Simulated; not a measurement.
**Structures of WS3: which is lowest?**

Plane-wave DFT with scalar-relativistic PAW potentials, cutoff 420 eV, Γ-centred meshes chosen by cell and gap, Gaussian smearing with energies taken to zero width. Every cell was relaxed (cell and atoms) in a run of its own, within the symmetry of its start. Functional: PBE.

Relaxed structures (starts from databases or built by putting these elements on another compound's sites):
A. P4/mmm, 4 atoms in the computed cell, a = 4.425 Å, c = 2.980 Å; sites (symmetry × multiplicity) W 4/mmm × 1, S 4/mmm × 1 + mmm. × 2; start: built
B. Pm-3n, 8 atoms in the computed cell, a = 4.921 Å; sites (symmetry × multiplicity) W m-3. × 2, S -4m.2 × 6; start: built
C. P6_3/mmc, 8 atoms in the computed cell, a = 4.348 Å, c = 7.700 Å; sites (symmetry × multiplicity) W -6m2 × 2, S -6m2 × 2 + 3m. × 4; start: built

Problem. Rank them by energy. Could pressure change the order?

Solution.
| structure | group | E − E(lowest) (meV/atom) | V (Å³/atom) | gap on mesh (eV) |
| --- | --- | --- | --- | --- |
| C | P6_3/mmc | 0.0 | 15.76 | 0.00 |
| B | Pm-3n | 260 | 14.89 | 0.00 |
| A | P4/mmm | 548 | 14.59 | 0.00 |

C is lowest, 260 meV/atom under B. B is denser by 0.87 Å³/atom, so pressure favours it: ΔE/ΔV, with ΔE in eV and 1 eV/Å³ = 160.2 GPa, gives about 48 GPa for equal enthalpy if both cells were rigid; at such pressures compression changes ΔV much, so this is a scale only. Other structures may lie lower than all of these, and vibrations aren't counted.

Spin-orbit coupling is left out, which matters for the bands of heavy elements.

Cost: 3 timed runs behind this (PBE cell relaxation; inputs of 4 to 8 atoms) needed 41 s to 2 min of wall time each, on one thread of Arm Neoverse V2 or Intel Xeon Platinum 8488C (Sapphire Rapids). Launch command: `dft run input.yaml --threads 1 --pin off --max-ram 2560MiB --backend cpu --events-out ev --progress --plain --runs-dir out`. The hosts were shared, and the program was a development build.
